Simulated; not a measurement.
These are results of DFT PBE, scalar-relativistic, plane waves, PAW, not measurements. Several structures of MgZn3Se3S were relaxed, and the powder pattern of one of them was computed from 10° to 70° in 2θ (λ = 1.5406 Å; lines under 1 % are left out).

Cu Kα1 powder pattern (kinematic, no thermal factors).
2θ (°) (relative intensity): 13.37 (15), 20.11 (6), 25.38 (100), 26.27 (6), 26.92 (57), 28.79 (69), 32.59 (6), 37.33 (39), 42.77 (5), 44.73 (84), 45.27 (5), 46.89 (4), 48.73 (82), 49.49 (3), 52.12 (13), 52.98 (50), 54.06 (11), 55.14 (2), 56.43 (1), 59.63 (10), 61.97 (2), 63.60 (2), 68.28 (29), 69.22 (2)

Question: Which structure gives it?
A. Space group P3m1 (No. 156), trigonal, a = 4.049 Å, c = 13.236 Å. Mg is surrounded by 3 S at 2.46 Å and 1 Se at 2.61 Å; Zn on its first site has 4 Se at 2.48–2.49 Å; Se on its first site has 4 Zn at 2.48–2.49 Å; S has 1 Zn at 2.36 Å and 3 Mg at 2.46 Å; 4 more sites not described.
B. Space group R3m (No. 160), trigonal, a = 8.085 Å, c = 9.948 Å. Mg is surrounded by 1 S at 2.47 Å and 3 Se at 2.56 Å; around Zn lie 1 S at 2.40 Å and 3 Se at 2.48 Å; around Se lie 3 Zn at 2.48 Å and 1 Mg at 2.56 Å; S has 3 Zn at 2.40 Å and 1 Mg at 2.47 Å.
C. Space group Pmm2 (No. 25), orthorhombic, a = 4.039 Å, b = 4.053 Å, c = 11.461 Å. Mg is surrounded by 2 S at 2.47 Å and 2 Se at 2.57 Å; Zn on its first site has 4 Se at 2.48 Å; Se on its first site is surrounded by 4 Zn at 2.48 Å; around S lie 2 Zn at 2.40 Å and 2 Mg at 2.47 Å; 4 more sites not described.

Answer: A. Its strongest line, at 2θ = 25.38°, has d = λ/(2 sin θ) = 3.507 Å and is the (1 0 0) reflection of the conventional P3m1 cell with a = 4.049 Å, c = 13.236 Å. The others have their strongest lines at 27.0° (B); 27.0° (C).

The cells needn't be stable.
